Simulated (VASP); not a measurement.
## Te: structure and properties in VASP

What structure does Te take at this level, and what are its properties? The steps: relaxing cell and atoms (optB86b-vdW), second relaxation, density, ELF and potential (optB86b-vdW), band structure (optB86b-vdW), density of states (optB86b-vdW), field gradients at the nuclei (optB86b-vdW), optical spectrum (optB86b-vdW) and self-consistent run (optB86b-vdW), changed input. The start is a computed cell from the Materials Project.

Method: optB86b-vdW; plane waves and PAW (Te), in VASP 6.6.1.

## Step 1: The structure

Before any relaxation, the start is as follows. It takes space group C2/m (No. 12, monoclinic). Conventional cell: a = 7.641 Å, b = 4.296 Å, c = 5.977 Å, α = 90.00°, β = 90.90°, γ = 90.00°. Nearest to Te lie 5 Te at 3.03 to 3.31 Å. Te has 6 Te at 3.09 to 3.31 Å nearest.

## Step 2: Relaxing cell and atoms (optB86b-vdW)

Properties are meant for the cell that this level of theory prefers, so cell and atoms are relaxed first (ISIF = 3) until forces and stress are small; EDIFFG sets the threshold. optB86b-vdW pairs nonlocal correlation with a less repulsive exchange of B86b form. LUSE_VDW switches on a nonlocal correlation term for dispersion.

Contents of INCAR:

```
SYSTEM = Te
PREC = Accurate
ENCUT = 400
EDIFF = 1E-06
NELM = 100
ISMEAR = 0
SIGMA = 0.05
LREAL = .FALSE.
ALGO = Normal
GGA = MK
AGGAC = 0
LUSE_VDW = .TRUE.
PARAM1 = 0.1234
PARAM2 = 1
LASPH = .TRUE.
NBANDS = 15
LORBIT = 11
LWAVE = .FALSE.
LCHARG = .FALSE.
KPAR = 2
IBRION = 2
NSW = 60
ISIF = 3
EDIFFG = -0.01
```

Contents of POSCAR:

```
Te
1.0
    3.8202894285     -2.1482026000      0.0000000000
    3.8202894285      2.1482026000      0.0000000000
   -0.0942908673      0.0000000000      5.9760906531
Te
3
Direct
    0.6905533900      0.6905533900      0.6611905100
    0.3094466100      0.3094466100      0.3388094900
    0.0000000000      0.0000000000      0.0000000000
```

Contents of KPOINTS:

```
Automatic mesh
0
Gamma
7 7 5
0 0 0
```

The projector-augmented-wave data sets are Te (PBE family, release 64).

Command:

```bash
$ mpirun -np 2 vasp_std
```

Log:

```text
[banner, memory and clock lines left out]
running    2 mpi-ranks, on    1 nodes
 distrk:  each k-point on    1 cores,    2 groups
 distr:  one band on    1 cores,    1 groups

 POSCAR found type information on POSCAR Te
 POSCAR found :  1 types and       3 ions
|                                                                             |
|               ----> ADVICE to this user running VASP <----                  |
|                                                                             |
|     You have switched on vdW-DFT.                                           |
|     This routine was written and supplied by Jiri Klimes. We recommend      |
|     that you carefully read and cite the following publications:            |
|       J. Klimes, D.R. Bowler, A. Michelides                                 |
|          J. Phys.: Cond Matt. 22 022201 (2010)                              |
|       J. Klimes, D.R. Bowler, A. Michelides                                 |
|          Phys. Rev. B. 83, 195131 (2011)                                    |
|     and references therein.                                                 |
|                                                                             |

|                                                                             |
|               ----> ADVICE to this user running VASP <----                  |
|                                                                             |
|     You enforced a specific xc type in the INCAR file but a different       |
|     [... a line on the potential file left out ...]
|     I HOPE YOU KNOW WHAT YOU ARE DOING!                                     |
|                                                                             |

 LDA part: xc-table for (Slater+PW92), standard interpolation
 POSCAR, INCAR and KPOINTS ok, starting setup
 FFT: planning ... GRIDC
 FFT: planning ... GRID_SOFT
 FFT: planning ... GRID
 WAVECAR not read
 entering main loop
       N       E                     dE             d eps       ncg     rms          rms(c)
DAV:   1     0.643906649322E+02    0.64391E+02   -0.55167E+03  2160   0.761E+02
DAV:   2    -0.349973478444E+00   -0.64741E+02   -0.61771E+02  2963   0.129E+02
DAV:   3    -0.384512824249E+01   -0.34952E+01   -0.34723E+01  2524   0.327E+01
DAV:   4    -0.390130614038E+01   -0.56178E-01   -0.56155E-01  3273   0.507E+00
DAV:   5    -0.390195986304E+01   -0.65372E-03   -0.65372E-03  2764   0.457E-01    0.129E+01
DAV:   6    -0.388964969893E+01    0.12310E-01   -0.43304E-02  2664   0.120E+00    0.791E+00
DAV:   7    -0.389393611382E+01   -0.42864E-02   -0.29604E-02  2720   0.112E+00    0.568E-01
DAV:   8    -0.389382533873E+01    0.11078E-03   -0.28744E-03  2678   0.345E-01    0.161E-01
DAV:   9    -0.389372379443E+01    0.10154E-03   -0.47351E-04  2769   0.134E-01    0.779E-02
DAV:  10    -0.389374232072E+01   -0.18526E-04   -0.13758E-04  2741   0.656E-02    0.287E-02
DAV:  11    -0.389374178626E+01    0.53445E-06   -0.21163E-05  2692   0.272E-02    0.114E-02
DAV:  12    -0.389374225316E+01   -0.46690E-06   -0.17647E-06  2309   0.907E-03
   1 F= -.38937423E+01 E0= -.38932224E+01  d E =-.389374E+01
 curvature:   0.00 expect dE= 0.000E+00 dE for cont linesearch  0.000E+00
 trial: gam= 0.00000 g(F)=  0.147E-02 g(S)=  0.104E-02 ort = 0.000E+00 (trialstep = 0.100E+01)
 search vector abs. value=  0.251E-02
 bond charge predicted
       N       E                     dE             d eps       ncg     rms          rms(c)
DAV:   1    -0.389709521297E+01   -0.33534E-02   -0.73898E-02  2230   0.133E+00    0.183E-01
DAV:   2    -0.389629384724E+01    0.80137E-03   -0.31687E-03  2531   0.314E-01    0.140E-01
DAV:   3    -0.389590405443E+01    0.38979E-03   -0.41566E-04  2622   0.101E-01    0.550E-02
DAV:   4    -0.389578653709E+01    0.11752E-03   -0.26207E-04  2356   0.710E-02    0.114E-01
DAV:   5    -0.389578633371E+01    0.20338E-06   -0.70991E-06  2941   0.167E-02
   2 F= -.38957863E+01 E0= -.38952432E+01  d E =-.204408E-02
[... from here on, the cycles between the ionic steps are left out ...]
   3 F= -.38969790E+01 E0= -.38963752E+01  d E =-.323679E-02
   4 F= -.38978988E+01 E0= -.38972824E+01  d E =-.919751E-03
   5 F= -.38993962E+01 E0= -.38987407E+01  d E =-.241720E-02
   6 F= -.38994909E+01 E0= -.38988233E+01  d E =-.251190E-02
   7 F= -.38996557E+01 E0= -.38989781E+01  d E =-.164764E-03
   8 F= -.38997770E+01 E0= -.38990777E+01  d E =-.286034E-03
   9 F= -.38998752E+01 E0= -.38991451E+01  d E =-.981892E-04
  10 F= -.39000049E+01 E0= -.38991927E+01  d E =-.227959E-03
  11 F= -.39000079E+01 E0= -.38991844E+01  d E =-.230884E-03
  12 F= -.39000879E+01 E0= -.38992348E+01  d E =-.800568E-04
  13 F= -.39001853E+01 E0= -.38992772E+01  d E =-.177406E-03
  14 F= -.39002429E+01 E0= -.38993281E+01  d E =-.576068E-04
  15 F= -.39003753E+01 E0= -.38994521E+01  d E =-.190008E-03
  16 F= -.39004580E+01 E0= -.38995436E+01  d E =-.272685E-03
  17 F= -.39004623E+01 E0= -.38995460E+01  d E =-.276997E-03
 curvature:  -4.74 expect dE=-0.344E-03 dE for cont linesearch -0.137E-07
 trial: gam= 0.62365 g(F)=  0.208E-04 g(S)=  0.517E-04 ort = 0.166E-05 (trialstep = 0.682E+00)
 search vector abs. value=  0.449E-03
 bond charge predicted
       N       E                     dE             d eps       ncg     rms          rms(c)
DAV:   1    -0.390049840105E+01   -0.36072E-04   -0.43146E-03  2195   0.345E-01    0.426E-02
DAV:   2    -0.390050279865E+01   -0.43976E-05   -0.20416E-04  2720   0.805E-02    0.192E-02
DAV:   3    -0.390049998414E+01    0.28145E-05   -0.10676E-05  2643   0.195E-02    0.162E-02
DAV:   4    -0.390049862845E+01    0.13557E-05   -0.21969E-06  1888   0.789E-03    0.825E-03
DAV:   5    -0.390049842348E+01    0.20497E-06   -0.58201E-07  1262   0.471E-03
  18 F= -.39004984E+01 E0= -.38995799E+01  d E =-.361574E-04
 trial-energy change:   -0.000036  1 .order   -0.000037   -0.000050   -0.000024
 step:   1.3297(harm=  1.3297)  dis= 0.00356  next Energy=    -3.900511 (dE=-0.489E-04)
 reached required accuracy - stopping structural energy minimisation
```

The job ended after 10 min (2 MPI ranks of Intel Xeon 6975P-C (Granite Rapids), shared host; peak memory 0.85 GiB; 20 min of CPU time).

Lines that name or quote the potential files are left out of all logs, and their timing lines are given in words.

From OUTCAR (step 2):

```text
ion  position               nearest neighbor table
   1  0.691  0.691  0.661-   2 3.03   2 3.03   3 3.09   3 3.31   3 3.31   2 3.47
   2  0.309  0.309  0.339-   1 3.03   1 3.03   3 3.09   3 3.31   3 3.31   1 3.47
   3  0.000  0.000  0.000-   1 3.09   2 3.09   1 3.31   1 3.31   2 3.31   2 3.31

  LATTYP: Found a base centered monoclinic cell.
 ALAT       =     7.6405788570
 B/A-ratio  =     0.5623140969
 C/A-ratio  =     0.7822489081
 COS(beta)  =    -0.0157760547

 Subroutine GETGRP returns: Found  4 space group operations
 (whereof  4 operations were pure point group operations)

The static configuration has the point symmetry C_2h.

 Found     72 irreducible k-points:

   k-points           NKPTS =     72   k-points in BZ     NKDIM =     72   number of bands    NBANDS=     15

   dimension x,y,z NGX =    30 NGY =   30 NGZ =   40
   dimension x,y,z NGXF=    60 NGYF=   60 NGZF=   80

   ENCUT  =  400.0 eV  29.40 Ry    5.42 a.u.   7.15  7.15  9.75*2*pi/ulx,y,z

   NELECT =      18.0000    total number of electrons

 k-points in reciprocal lattice and weights: Automatic mesh
   0.00000000  0.00000000  0.00000000       0.004
   0.14285714  0.00000000  0.00000000       0.016
   0.28571429  0.00000000  0.00000000       0.016
   0.42857143  0.00000000  0.00000000       0.016
   0.14285714  0.14285714  0.00000000       0.008
   0.28571429  0.14285714  0.00000000       0.016
   0.42857143  0.14285714  0.00000000       0.016
  -0.42857143  0.14285714 -0.00000000       0.016
  -0.28571429  0.14285714 -0.00000000       0.016
[...]
-0.14285714 -0.28571429  0.40000000       0.016
  -0.14285714 -0.14285714  0.40000000       0.008

 average (electrostatic) potential at core
       1 -88.5536       2 -88.5536       3 -88.4270

 E-fermi :   6.5319

 k-point     1 :       0.0000    0.0000    0.0000
  band No.  band energies     occupation
    ...
      5       3.9532      2.00000
      6       4.2988      2.00000
      7       4.4482      2.00000
      8       4.7343      2.00000
      9       4.8205      2.00000
     10       7.5339      0.00000
     11       7.5366      0.00000
     12       8.0627      0.00000
     13      11.4432      0.00000
     14      11.6740      0.00000
    ...

 k-point     2 :       0.1429    0.0000    0.0000
  band No.  band energies     occupation
    ...
      5       3.1936      2.00000
      6       3.5041      2.00000
      7       5.2091      2.00000
      8       5.3998      2.00000
      9       6.3452      2.00000
     10       6.6680      0.00012
     11       7.3109      0.00000
     12       7.6985      0.00000
     13      10.7466      0.00000
     14      11.4811      0.00000
    ...

 k-point     3 :       0.2857    0.0000    0.0000
  band No.  band energies     occupation
    ...
      5       2.3403      2.00000
      6       2.8443      2.00000
      7       4.5537      2.00000
      8       5.7379      2.00000
      9       5.9804      2.00000
     10       6.8971      0.00000
     11       7.2032      0.00000
     12       8.5564      0.00000
     13       9.5725      0.00000
     14      12.1869      0.00000
    ...

Total vdW correction in eV:      3.4559377

  Total        0.0016026     -0.0025995      0.0294960      0.0000000      0.0000000     -0.0079249
  in kB        0.0264806     -0.0429521      0.4873749      0.0000000      0.0000000     -0.1309470
  external PRESSURE =       0.1569678 kB  Pullay stress =       0.0000000 kB

  energy-cutoff  :      400.00
  volume of cell :       96.96
      direct lattice vectors                 reciprocal lattice vectors
     3.791275561 -2.156537442  0.012892979     0.131876207 -0.231853150  0.001625590
     3.791275561  2.156537442  0.012892979     0.131876207  0.231853150  0.001625590
    -0.073091083  0.000000000  5.929523779    -0.000573495  0.000000000  0.168640538

 POSITION                                       TOTAL-FORCE (eV/Angst)
 -----------------------------------------------------------------------------------
      5.14080      0.00000      3.95476        -0.009296      0.000000      0.002459
      2.36866      0.00000      2.00055         0.009296      0.000000     -0.002459
      7.50946      0.00000      5.95531        -0.000000      0.000000      0.000000
 -----------------------------------------------------------------------------------
    total drift:                               -0.000000     -0.000000      0.000000

  FREE ENERGIE OF THE ION-ELECTRON SYSTEM (eV)
  ---------------------------------------------------
  free  energy   TOTEN  =        -3.9004984235 eV

  energy  without entropy=       -3.8986612899  energy(sigma->0) =       -3.89957986

Total vdW correction in eV:      3.4559198

 reached required accuracy - stopping structural energy minimisation

 total charge
# of ion       s       p       d       tot
------------------------------------------
    1        1.444   1.782   0.044   3.270
    2        1.444   1.782   0.044   3.270
    3        1.442   1.788   0.042   3.272
--------------------------------------------------
tot          4.329   5.352   0.131   9.812

[... 3 further parts left out ...]
```

The k-mesh is coarse for a metal. The PAW data sets were made with PBE, which is usual practice but a small mismatch for other functionals. The run keeps the 4 symmetry operations of its start, so it cannot find a distortion of lower symmetry.

Step by step:

```
step  energy less that of the first step (eV)  largest force (eV/Å)  pressure (GPa)  volume (Å³)
   1                                   0.0000                0.1234           -0.20        98.09
   2                                  -0.0020                0.1143            0.01        97.51
   3                                  -0.0032                0.0960            0.47        96.44
   4                                  -0.0042                0.0781            0.40        96.47
   5                                  -0.0057                0.0278            0.19        96.55
   6                                  -0.0057                0.0142            0.13        96.58
   7                                  -0.0059                0.0137            0.07        96.73
   8                                  -0.0060                0.0131           -0.06        97.03
   9                                  -0.0061                0.0164           -0.04        97.01
  10                                  -0.0063                0.0270            0.02        96.96
  11                                  -0.0063                0.0287            0.03        96.95
  12                                  -0.0063                0.0259            0.00        97.02
  13                                  -0.0064                0.0197           -0.09        97.19
  14                                  -0.0065                0.0193           -0.08        97.16
  15                                  -0.0066                0.0177           -0.03        97.07
  16                                  -0.0067                0.0140            0.06        96.89
  17                                  -0.0067                0.0147            0.04        96.93
  18                                  -0.0068                0.0096            0.02        96.96
```

```
     cell as run  before  after  change
           a (Å)   4.383  4.362  -0.5 %
           b (Å)   4.383  4.362  -0.5 %
           c (Å)   5.977  5.930  -0.8 %
           α (°)   90.79  90.44  -0.4 %
           β (°)   90.79  90.44  -0.4 %
           γ (°)   58.70  59.26  +1.0 %
volume (Å³/atom)   32.70  32.32  -1.1 %
```

The atoms that moved most (Å, as changes of fractional coordinates times the final cell):

```
atom      dx     dy      dz  length
 Te1  -0.047  0.000   0.016   0.050
 Te2   0.047  0.000  -0.016   0.050
```

Final coordinates:

```cif
data_structure
_symmetry_space_group_name_H-M 'P 1'
_symmetry_Int_Tables_number 1
_cell_length_a 4.3617
_cell_length_b 4.3617
_cell_length_c 5.9300
_cell_angle_alpha 90.445
_cell_angle_beta 90.445
_cell_angle_gamma 59.264
_cell_volume 96.96
loop_
_atom_site_label
_atom_site_type_symbol
_atom_site_fract_x
_atom_site_fract_y
_atom_site_fract_z
_atom_site_occupancy
Te1 Te 0.68438 0.68438 0.66398 1
Te2 Te 0.31562 0.31562 0.33602 1
Te3 Te 0.00000 0.00000 0.00000 1
```

This step gave:

```
electrons                       : 18
bands                           : 15
irreducible k-points            : 72
symmetry operations             : 4
free energy (TOTEN)             : -3.900 eV
energy at zero smearing         : -3.900 eV
Fermi energy                    : 6.532 eV
pressure                        : 0.01570 GPa
metallic                        : yes
SCF cycles over all ionic steps : 95
```

It ends with a largest force of 0.010 eV/Å and a pressure of 0.02 GPa.

(Continued in part 2 of 4.)

[Lines on the potential files, build, host, timing and source positions are cut from VASP's logs without a mark.]

[Logs are printed without paths, hosts, clocks, repeated set-up lines and the standing remarks that a program may print on its own settings, such as how far it seeks lower states.]

[Hosts, paths, dates, database ids (printed as entryN), source tags and the programs' standing remarks are cut or masked in the printed files.]

[A measured line is paired with the nearest computed mode of its activity, which favours agreement.]

[In band tables of VASP the shares of atoms and orbitals are scaled to a sum of 1 inside the atoms' spheres.]
